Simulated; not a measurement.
# PdAu: settings compared

Launch command:

```bash
dft run input.yaml --threads 1 --pin off --max-ram 2560MiB --backend cpu --events-out ev --progress --plain --runs-dir out
```

input.yaml:

```yaml
crystal:
  lattice:
    - [3.497304, 0.0, 0.0]
    - [0.0, 3.497304, 0.0]
    - [0.0, 0.0, 6.061994]
  atoms:
    - { symbol: Pd, position: [0.0, 0.0, 0.0] }
    - { symbol: Au, position: [0.5, 0.5, 0.5] }
  symmetry: { tolerance: 0.0003 }
kpoints:
  mp_grid: { grid: [5, 5, 3], shift: [0, 0, 0] }
magnetization:
  spin_polarized: false
scf:
  occupations: { method: fermi_dirac }
hamiltonian:
  pseudopotentials: { kind: paw }
  xc: pbe
basis:
  ecutwfc: 420
output:
  forces: true
  stress: true
  eigenvalues: true
relax:
  max_steps: 40
  cell: {}
```

Origin of the cell: a known structure type with other elements, at an estimated volume, so it need not be a known compound.

The smearing width isn't typed, so it takes its default of 0.1 eV.

Output of this run (shortened):

```
SCF iter   1: F=—  HF=-20118.497405 eV  Δρ=5.38e-3  dr2=4.78e-2
SCF iter   2: F=—  HF=-20118.495140 eV  Δρ=2.06e-3  dr2=2.34e-3
SCF iter   3: F=—  HF=-20118.495026 eV  Δρ=1.46e-3  dr2=1.26e-3
SCF iter   4: F=—  HF=-20118.494817 eV  Δρ=5.40e-4  dr2=2.06e-4
SCF iter   5: F=—  HF=-20118.494789 eV  Δρ=1.07e-4  dr2=5.75e-6
SCF iter   6: F=—  HF=-20118.494797 eV  Δρ=1.71e-5  dr2=9.31e-8
SCF iter   7: F=-20118.494797 eV  HF=-20118.494798 eV  Δρ=4.52e-6  dr2=1.28e-8
relax step   1: F+E_penalty+E_count = -20118.494797 eV  Δ(F+E_penalty+E_count) = +0.000e0 eV  max|allowed force component| = 0.0 eV/Å  Δτ_max = 0.0000 Å  P = -10.467 GPa  Ω = 74.145 Å³  (7 SC […]
relax step   2: F+E_penalty+E_count = -20119.252537 eV  Δ(F+E_penalty+E_count) = -7.577e-1 eV  max|allowed force component| = 0.0 eV/Å  Δτ_max = 0.0000 Å  P = -13.596 GPa  Ω = 64.044 Å³  ener […]
relax step   3: F+E_penalty+E_count = -20120.134762 eV  Δ(F+E_penalty+E_count) = -8.822e-1 eV  max|allowed force component| = 0.000e0 eV/Å  Δτ_max = 0.0000 Å  P = -16.625 GPa  Ω = 54.728 Å³ […]
relax step   4: F+E_penalty+E_count = -20121.019802 eV  Δ(F+E_penalty+E_count) = -8.850e-1 eV  max|allowed force component| = 0.0 eV/Å  Δτ_max = 0.0000 Å  P = -17.840 GPa  Ω = 46.647 Å³  ener […]
relax step   5: F+E_penalty+E_count = -20121.696674 eV  Δ(F+E_penalty+E_count) = -6.769e-1 eV  max|allowed force component| = 0.0 eV/Å  Δτ_max = 0.0000 Å  P = -14.963 GPa  Ω = 40.418 Å³  ener […]
[… 6 lines left out …]
relax step  12: F+E_penalty+E_count = -20122.418575 eV  Δ(F+E_penalty+E_count) = -2.771e-2 eV  max|allowed force component| = 0.0 eV/Å  Δτ_max = 0.0000 Å  P = +3.041 GPa  Ω = 32.498 Å³  energ […]
relax step  13: F+E_penalty+E_count = -20122.423813 eV  Δ(F+E_penalty+E_count) = -5.238e-3 eV  max|allowed force component| = 0.0 eV/Å  Δτ_max = 0.0000 Å  P = -0.671 GPa  Ω = 33.254 Å³  energ […]
relax step  14: F+E_penalty+E_count = -20122.424224 eV  Δ(F+E_penalty+E_count) = -4.108e-4 eV  max|allowed force component| = 0.0 eV/Å  Δτ_max = 0.0000 Å  P = -0.096 GPa  Ω = 33.128 Å³  energ […]
relax step  15: F+E_penalty+E_count = -20122.424266 eV  Δ(F+E_penalty+E_count) = -4.199e-5 eV  max|allowed force component| = 0.0 eV/Å  Δτ_max = 0.0000 Å  P = -0.005 GPa  Ω = 33.109 Å³  energ […]
relax step  16: F+E_penalty+E_count = -20122.420337 eV  Δ(F+E_penalty+E_count) = +3.928e-3 eV  max|allowed force component| = 0.0 eV/Å  Δτ_max = 0.0000 Å  P = -0.023 GPa  Ω = 33.109 Å³  stress off target by 4.53e-2 GPa […]
SCF 16 converged in 7 iterations: F = -20122.420337 eV  dr2 = 9.11e-12
basis re-selected at this cell: Δ(F+E_penalty+E_count) = +3.928e-3 eV, ΔP = -0.018 GPa vs the last step (what re-selecting the basis moved, of the pressure what is left beyond the Pulay corre […]
SCF converged after 7 iterations
Free energy (F): -20122.420337 eV
Harris-Foulkes:  -20122.420337 eV  (|F-HF|=7.28e-12)
Internal energy: -20122.367530 eV  (E = F + TS)
E sigma→0 (E₀):  -20122.393934 eV
Entropy (-TS):   -0.052807 eV (-26.404 meV/atom)
Fermi energy:    18.697809 eV
--- Per-component energies (eV) ---
  E_band       = -376.763029
  E_kinetic    = 1117.613052
  E_local      = -3572.789749  (includes V_loc(G=0)·N_el)
  E_nonlocal   = 291.585953
  E_hartree    = 1482.137337
  E_xc         = -396.311559
  E_vxc        = -486.352870  (∫ρ·V_xc dr)
  E_paw        = -13457.040363  (= ΣΔE_a)
  E_vpaw       = -691.095743  (= ΣTr[D̂ρ^β])
  E_aug_tail   = 0.001661  (compensation charges beyond the density's cutoff)
  E_ewald      = -5587.563863
  E_smearing   = -0.052807  (= −TS)
  Σ components = -20122.420337   (vs F -20122.420337, Δ=0.00e0)
--- Forces (eV/Å), atoms counted from 1 ---
  atom   1  Pd     0.000000     0.000000     0.000000
  atom   2  Au    -0.000000     0.000000     0.000000
  max |Σ_I F_I| component: 0.0 eV/Å
--- Stress (GPa, compression-positive) ---
       -0.011255       0.000000       0.000000
        0.000000      -0.011255       0.000000
        0.000000       0.000000      -0.045298
  P = ⅓ Tr σ = -0.0226 GPa (-0.226 kbar)
--- Relaxed structure (15 steps of the walk, 15 accepted, 1 SCFs on fresh bases) ---
  F+E_penalty+E_count = -20122.420337 eV   max|allowed force component| = 0.0 eV/Å   (the final SCF, on the basis selected at the relaxed cell)
  cell:  # Å, volume = 33.1087 Å³
    - [3.249940, 0.0, 0.0]
    - [0.0, 3.249940, 0.0]
    - [0.0, 0.0, 3.134669]
  atoms:
    - { symbol: Pd, position: [0.0, 0.0, 0.0] }
    - { symbol: Au, position: [0.500000, 0.500000, 0.500000] }
```

The same input was run again with these changes:

1. `scf.mixing.preconditioner` default → kerker
2. `hamiltonian.dispersion` default → d3bj; `crystal.symmetry` { tolerance: 0.0003 } → { detect: false }
3. `basis.ecutwfc` 420 → "700 eV"; `scf.n_extra_bands` default → 32
4. `scf.lower_state_search` default → light; `scf.initial_density.chi_scale` default → 0.0

```json
{"run": "base", "end": "converged", "SCF iterations": "105", "volume (Å³/atom)": "16.55", "max force component (eV/Å)": "0.000", "moment (μB)": "–", "ΔE(σ→0) (meV/atom)": "0"}
{"run": "1", "end": "converged", "SCF iterations": "114", "volume (Å³/atom)": "16.55", "max force component (eV/Å)": "0.000", "moment (μB)": "–", "ΔE(σ→0) (meV/atom)": "0.00"}
{"run": "2", "end": "converged", "SCF iterations": "115", "volume (Å³/atom)": "15.90", "max force component (eV/Å)": "0.000", "moment (μB)": "–", "ΔE(σ→0) (meV/atom)": "–"}
{"run": "3", "end": "converged", "SCF iterations": "98", "volume (Å³/atom)": "16.55", "max force component (eV/Å)": "0.000", "moment (μB)": "–", "ΔE(σ→0) (meV/atom)": "-2.14"}
{"run": "4", "end": "converged", "SCF iterations": "102", "volume (Å³/atom)": "16.55", "max force component (eV/Å)": "0.000", "moment (μB)": "–", "ΔE(σ→0) (meV/atom)": "0.00"}
```

Energies are compared only where functional, datasets, charge and starting cell are the same.

Caveats of the base run: no moments, though an odd count or open d shells may carry them; no spin-orbit coupling, though heavy elements are present; the k mesh is coarse if the cell is a metal; the relaxation held the start's symmetry, so the end may be a saddle point.

Run 2: the displaced walk ended near the symmetry of the start; the program displaced the start to leave a saddle point.

Time of the base run: 20 s of wall time on 1 CPU thread(s) of a shared host, from the program's own first density.
